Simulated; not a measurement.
**Zn2Ga: convergence with k mesh**

Crystal: Zn2Ga.

```xyz
3
Lattice="1.6460 0.9503 5.1655 -1.6460 0.9503 5.1655 0.0000 -1.9007 5.1655" Properties=species:S:1:pos:R:3 pbc="T T T"
Zn    0.0000    0.0000    3.8741
Zn    0.0000    0.0000   11.6223
Ga    0.0000    0.0000    0.0000
```

The cell was built by a generator and needn't be a form met in nature.

- Program: an electronic-structure code
- Task: convergence study
- Functional: PBE
- Potentials or basis: built-in PAW
- Cutoff: 420 eV (not typed: the program's choice for these potentials)
- k mesh: 3 × 3 × 3
- Occupations: fermi-dirac, width 0.1 eV
- Spin: spin-orbit coupling, no magnetisation

These are the settings of the first run; the series varies k mesh, with any setting tied to it.

Hardware: 2 threads of AMD EPYC 9R45 96-Core Processor (Zen 5), on a shared host.

| k mesh | energy less the tightest run, at zero smearing (meV/atom) | pressure (GPa) | largest force (eV/Å) | SCF cycles | CPU time (s) | peak memory (GiB) |
| --- | --- | --- | --- | --- | --- | --- |
| 3 × 3 × 3 | -128.69 | 24.26 | 3.464 | 9 | 1.4 | 0.48 |
| 4 × 4 × 4 | -58.99 | 25.27 | 3.184 | 10 | 2.2 | 0.55 |
| 5 × 5 × 5 | -2.66 | 25.67 | 3.057 | 10 | 3.1 | 0.56 |
| 7 × 7 × 7 | 17.45 | 25.92 | 3.352 | 10 | 6.2 | 0.62 |
| 9 × 9 × 9 | -0.01 | 25.84 | 3.553 | 10 | 11 | 0.72 |
| 11 × 11 × 11 | -5.58 | 25.63 | 3.486 | 10 | 19 | 0.87 |
| 13 × 13 × 13 | 0.00 | 25.77 | 3.389 | 10 | 29 | 1.1 |
| 15 × 15 × 15 | 0.00 | 25.85 | 3.416 | 10 | 43 | 1.4 |

Against the tightest run, the energy stays within 1 meV/atom from 13 × 13 × 13 on; the pressure stays within 0.1 GPa from 13 × 13 × 13 on. Not settled before the last step: the largest force (to 0.005 eV/Å). Meshes of other sizes hit other points, so gaps and Fermi surfaces needn't settle smoothly. The tightest run that finished is the yardstick and may itself not be fully converged.

Caveat, for the tightest run too: so large a pressure means that the cell lies far from this level's equilibrium, or that cutoff or potentials fall short; forces of over 1 eV/Å show positions far from the minimum, so gaps and moduli don't describe the material at rest.
